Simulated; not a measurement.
Theory: DFT PBE, scalar-relativistic, plane waves, PAW. Settings: cutoff 420 eV, Γ-centred meshes spaced at most about 0.3 Å⁻¹ (2π included), Gaussian smearing. No spin polarisation in the final relaxations.

These are static total energies at zero pressure.

Compare these two cells of Sn₂GeO₃, each relaxed at this level.

A.

```
Sn Ge O
1.0
     3.79016    0.00000    0.00000
     0.00000    3.79016    0.00000
     0.00000    0.00000   14.73163
Sn Ge O
4 2 6
Direct
  0.00000 0.00000 0.07897
  0.00000 0.00000 0.40419
  0.00000 0.00000 0.75214
  0.50000 0.50000 0.59098
  0.50000 0.50000 0.25710
  0.50000 0.50000 0.93153
  0.00000 0.50000 0.99798
  0.00000 0.50000 0.32346
  0.00000 0.50000 0.67111
  0.50000 0.00000 0.99798
  0.50000 0.00000 0.32346
  0.50000 0.00000 0.67111
```

B.

```
Sn Ge O
1.0
     3.79208    0.00000    0.00000
     0.00000    3.79208    0.00000
     0.00000    0.00000   14.72424
Sn Ge O
4 2 6
Direct
  0.00000 0.50000 0.90555
  0.00000 0.50000 0.25568
  0.50000 0.00000 0.09445
  0.50000 0.00000 0.74432
  0.00000 0.50000 0.56602
  0.50000 0.00000 0.43398
  0.50000 0.50000 0.82510
  0.50000 0.50000 0.17490
  0.50000 0.50000 0.50000
  0.00000 0.00000 0.82510
  0.00000 0.00000 0.17490
  0.00000 0.00000 0.50000
```

Question: Which arrangement of the elements on these sites is preferred, and by what margin?

Answer: B is lower, by 3 meV/atom. The two share one framework of sites and differ in which element sits where. A has space group P4mm (No. 99), 17.6 Å³/atom and a gap of 0.85 eV on its mesh; B has space group P4/nmm (No. 129), 17.6 Å³/atom and a gap of 0.85 eV. Counting O atoms around Ge and Sn (those within 1.25 times the shortest such distance or 1.15 times the sum of covalent radii), A and B both have Sn 4, Ge 4. In A, Sn on its first site has 4 O at 2.24 Å; around Ge on its first site lie 4 O at 2.13 Å; around O on its first site lie 2 Ge at 2.13 Å, 2 Sn at 2.24 Å and 4 O at 2.68 Å; 6 more sites not described. In B, around Sn on its first site lie 4 O at 2.24 Å; Ge has 4 O at 2.13 Å; O on a site of symmetry 2mm has 4 Sn at 2.24 Å and 4 O at 2.68 Å; 2 more sites not described. Both come from invented guesses. A third cell relaxed alike, in Pmn2_1, lies 9 meV/atom below the lower of the two; the P4/nmm cell fell into it when its atoms were moved at random.

Weakly bound directions are ill-defined at this level, which has no dispersion term (P4mm, P4/nmm), and this can change margins and order among such cells. Kohn–Sham gaps at this level usually fall short of measured ones. Cells relaxed within their symmetry can be saddle points; a later kick test found a lower structure for Sn2GeO3 P4/nmm.

Timing: 3 of the runs behind this (PBE cell relaxation; inputs of 12 atoms) took 2.7 to 7.4 min of wall time each, on one thread of Intel Xeon at 2.7 GHz. Launch command: `dft run input.yaml --threads 1 --pin off --max-ram 2560MiB --backend cpu --events-out ev --progress --plain --runs-dir out`. The hosts were shared with other jobs. The program was a development build.
